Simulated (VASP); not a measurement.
A run of VASP 6.6.1:

File INCAR:

```
PREC     = Accurate       # precision mode
ENCUT    = 520            # plane-wave cutoff, eV
EDIFF    = 1E-8           # SCF threshold, eV
ISMEAR   = -1             # smearing method
SIGMA    = 0.05           # smearing width, eV
LREAL    = Auto         
LASPH    = T              # aspherical terms in the spheres
NELM     = 100            # most SCF steps
ALGO     = Fast           # electronic algorithm
ISIF     = 2              # what is computed and relaxed
LWAVE    = F              # write WAVECAR
LCHARG   = F              # write CHGCAR
GGA      = PE             # functional
LEFG     = T            
NBANDS   = 108            # bands
```

Contents of KPOINTS:

```
Automatic mesh
0
Gamma
  4 4 4
```

POSCAR

```
SnPbO3
1.0
    0.0000000000      5.3593000000      5.3593000000
    5.3593000000      0.0000000000      5.3593000000
    5.3593000000      5.3593000000      0.0000000000
Sn Pb O
4 4 12
Direct
    0.1250000000      0.1250000000      0.1250000000
    0.6250000000      0.1250000000      0.1250000000
    0.1250000000      0.1250000000      0.6250000000
    0.1250000000      0.6250000000      0.1250000000
    0.6250000000      0.6250000000      0.6250000000
    0.1250000000      0.6250000000      0.6250000000
    0.6250000000      0.6250000000      0.1250000000
    0.6250000000      0.1250000000      0.6250000000
    0.4561287497      0.0438712503      0.0438712503
    0.7938712503      0.2061287497      0.7938712503
    0.0438712503      0.4561287497      0.4561287497
    0.2061287497      0.7938712503      0.2061287497
    0.0438712503      0.4561287497      0.0438712503
    0.7938712503      0.7938712503      0.2061287497
    0.4561287497      0.0438712503      0.4561287497
    0.2061287497      0.2061287497      0.7938712503
    0.7938712503      0.2061287497      0.2061287497
    0.0438712503      0.0438712503      0.4561287497
    0.2061287497      0.7938712503      0.7938712503
    0.4561287497      0.4561287497      0.0438712503
```

Potentials or basis: VASP PAW PBE potentials, release 64 (Sn_d, Pb_d, O).

Run with:

```bash
$ cat potpaw_PBE.64/Sn_d/POTCAR potpaw_PBE.64/Pb_d/POTCAR potpaw_PBE.64/O/POTCAR > POTCAR
$ mpirun -np 1 vasp_std > vasp.out
```

Hardware: 1 thread of Intel(R) Xeon(R) Platinum 8375C CPU @ 2.90GHz (Ice Lake), on a shared host.

Q: How long does it take, and how much memory?

A: It took 17 min on 1 thread of Intel(R) Xeon(R) Platinum 8375C CPU @ 2.90GHz (Ice Lake) (shared host), peak memory 0.52 GiB. Counts: scf iterations 35, k points 8.
